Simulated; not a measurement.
Theory: DFT PBE, scalar-relativistic, plane waves, PAW. All cells share a 420 eV cutoff and Γ-centred k meshes spaced at most about 0.3 Å⁻¹ (about 0.25 or finer for metals, 2π included). No spin polarisation.

These are static total energies at zero pressure.

Compare these two cells of InGaPdSe2, each relaxed at this level.

A.

```yaml
crystal:
  lattice:
    - [-1.92670, 1.92670, 7.42308]
    - [1.92670, -1.92670, 7.42308]
    - [1.92670, 1.92670, -7.42308]
  atoms:
    - { symbol: In, position: [0.00000, 0.00000, 0.00000] }
    - { symbol: Ga, position: [0.75000, 0.25000, 0.50000] }
    - { symbol: Pd, position: [0.25000, 0.75000, 0.50000] }
    - { symbol: Se, position: [0.62360, 0.62360, 0.00000] }
    - { symbol: Se, position: [0.37640, 0.37640, 0.00000] }
```

B.

```yaml
crystal:
  lattice:
    - [4.20287, 0.00000, 0.00000]
    - [-2.10143, 3.63979, 0.00000]
    - [0.00000, 0.00000, 7.78268]
  atoms:
    - { symbol: In, position: [0.00000, 0.00000, 0.57920] }
    - { symbol: Ga, position: [0.66667, 0.33333, 0.03913] }
    - { symbol: Pd, position: [0.33333, 0.66667, 0.40962] }
    - { symbol: Se, position: [0.00000, 0.00000, 0.21826] }
    - { symbol: Se, position: [0.33333, 0.66667, 0.75378] }
```

Question: Which would you expect to be lower, and how large is the difference?

Answer: A is lower, by 40 meV/atom. A has space group I-4m2 (No. 119), 22.0 Å³/atom and no gap on its mesh; B has space group P3m1 (No. 156), 23.8 Å³/atom and no gap. Counting Se atoms around Ga, In and Pd (those within 1.25 times the shortest such distance or 1.15 times the sum of covalent radii; a plus sign parts nearer from farther groups; the shortest distance is added where it is long for a bond), A has In 8 from 3.3 Å, Ga 4, Pd 4 and B has In 4, Ga 3+3, Pd 4. The denser one is the lower, and pressure would at first widen the difference. Both come from invented guesses.

Cells relaxed within their symmetry can be saddle points.
